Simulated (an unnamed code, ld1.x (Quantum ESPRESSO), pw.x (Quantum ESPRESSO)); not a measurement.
**What a changed setting does to a pw.x run (fcc N)**

Potential: norm-conserving Troullier–Martins (Kleinman–Bylander form), ld1.x (Quantum ESPRESSO) 7.5, PBEsol; core [He], reference 2s2 2p2.5; waves: 2s (bound): rc 1.00 bohr; 2p (bound): rc 1.70 bohr; 3d channel at -0.2 Ry: rc 1.75 bohr; local part: all-electron potential smoothed inside 0.90 bohr (lloc = -1); core correction: a·sin(br)/r model core inside 1.20 bohr.

The reference run (k-mesh 18³, cutoffs 170/680 Ry, Fermi–Dirac 0.01 Ry, mixing_beta 0.4, conv_thr 1e-9, no spin) gives 1.06 GPa at 7.215 Å³/atom, where all-electron LAPW gives 0.53 GPa. This run, with its own iteration cap, changes nbnd to 1, a wrong or extreme entry chosen on purpose.

```
&control
  calculation='scf', prefix='x', pseudo_dir='./', outdir='./tmp', tstress=.true., disk_io='none'
/
&system
  ibrav=0, nat=1, ntyp=1, ecutwfc=170, ecutrho=680, nbnd=1,
  occupations='smearing', smearing='fd', degauss=0.01
/
&electrons
  conv_thr=1e-09, mixing_beta=0.4, electron_maxstep=70
/
ATOMIC_SPECIES
N 1.0 N.UPF
CELL_PARAMETERS angstrom
  0.00000000 1.53368245 1.53368245
  1.53368245 0.00000000 1.53368245
  1.53368245 1.53368245 0.00000000
ATOMIC_POSITIONS crystal
N 0.0000 0.0000 0.0000
K_POINTS automatic
18 18 18 0 0 0
```

```bash
pw.x < N.scf.in > N.scf.out
```

Question: How does the run end?

Answer: It stops with "setup: too few bands". There must be at least as many bands as half the electrons, and more with smearing.

```
Error in routine setup (1):
     too few bands
```

Run time: one of the runs behind this took 0.96 s of wall time on one thread of Arm Neoverse V1. The host was shared with other jobs.
